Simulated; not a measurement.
Computed with DFT PBE, scalar-relativistic, plane waves, PAW. Settings: cutoff 420 eV, Γ-centred meshes spaced at most about 0.3 Å⁻¹ (2π included), Gaussian smearing. No spin polarisation.

All energies are static (0 K, no zero-point motion).

Two relaxed structures of Zn2CdSe3:

A.

```cif
data_structure
_symmetry_space_group_name_H-M 'P3m1'
_symmetry_Int_Tables_number 156
_cell_length_a 4.1536
_cell_length_b 4.1536
_cell_length_c 10.2530
_cell_angle_alpha 90.000
_cell_angle_beta 90.000
_cell_angle_gamma 120.000
_cell_volume 153.19
loop_
_atom_site_label
_atom_site_type_symbol
_atom_site_symmetry_multiplicity
_atom_site_Wyckoff_symbol
_atom_site_fract_x
_atom_site_fract_y
_atom_site_fract_z
_atom_site_occupancy
Zn1 Zn 1 a 0.00000 0.00000 0.00734 1
Zn2 Zn 1 c 0.66667 0.33333 0.32503 1
Cd1 Cd 1 b 0.33333 0.66667 0.67089 1
Se1 Se 1 a 0.00000 0.00000 0.24950 1
Se2 Se 1 c 0.66667 0.33333 0.56636 1
Se3 Se 1 b 0.33333 0.66667 0.93090 1
```

B.

```cif
data_structure
_symmetry_space_group_name_H-M 'P3m1'
_symmetry_Int_Tables_number 156
_cell_length_a 4.1464
_cell_length_b 4.1464
_cell_length_c 20.5948
_cell_angle_alpha 90.000
_cell_angle_beta 90.000
_cell_angle_gamma 120.000
_cell_volume 306.64
loop_
_atom_site_label
_atom_site_type_symbol
_atom_site_symmetry_multiplicity
_atom_site_Wyckoff_symbol
_atom_site_fract_x
_atom_site_fract_y
_atom_site_fract_z
_atom_site_occupancy
Zn1 Zn 1 a 0.00000 0.00000 0.15537 1
Zn2 Zn 1 a 0.00000 0.00000 0.83721 1
Zn3 Zn 1 c 0.66667 0.33333 0.67796 1
Zn4 Zn 1 c 0.66667 0.33333 0.99649 1
Cd1 Cd 1 a 0.00000 0.00000 0.50988 1
Cd2 Cd 1 c 0.66667 0.33333 0.32798 1
Se1 Se 1 a 0.00000 0.00000 0.27575 1
Se2 Se 1 a 0.00000 0.00000 0.63958 1
Se3 Se 1 a 0.00000 0.00000 0.95808 1
Se4 Se 1 c 0.66667 0.33333 0.11735 1
Se5 Se 1 c 0.66667 0.33333 0.45723 1
Se6 Se 1 c 0.66667 0.33333 0.79885 1
```

Question: Which would you expect to be lower, and how large is the difference?

Answer: They are level within the accuracy (2 meV/atom apart, with A the lower in these runs). A has Zn and Cd ordered on zinc blende sites, space group P3m1 (No. 156), 25.5 Å³/atom and a gap of 0.70 eV on its mesh; B has Zn and Cd ordered on wurtzite sites, space group P3m1 (No. 156), 25.6 Å³/atom and a gap of 0.67 eV. Counting Se atoms around Cd and Zn (those within 1.25 times the shortest such distance or 1.15 times the sum of covalent radii), A and B both have Zn 4, Cd 4. Both come from invented guesses. Shaken at random and relaxed again, A came back. Checks on A: no imaginary mode on a 2×2×1 q mesh.

Kohn–Sham gaps at this level usually fall short of measured ones. Cells without such a test can be saddle points.
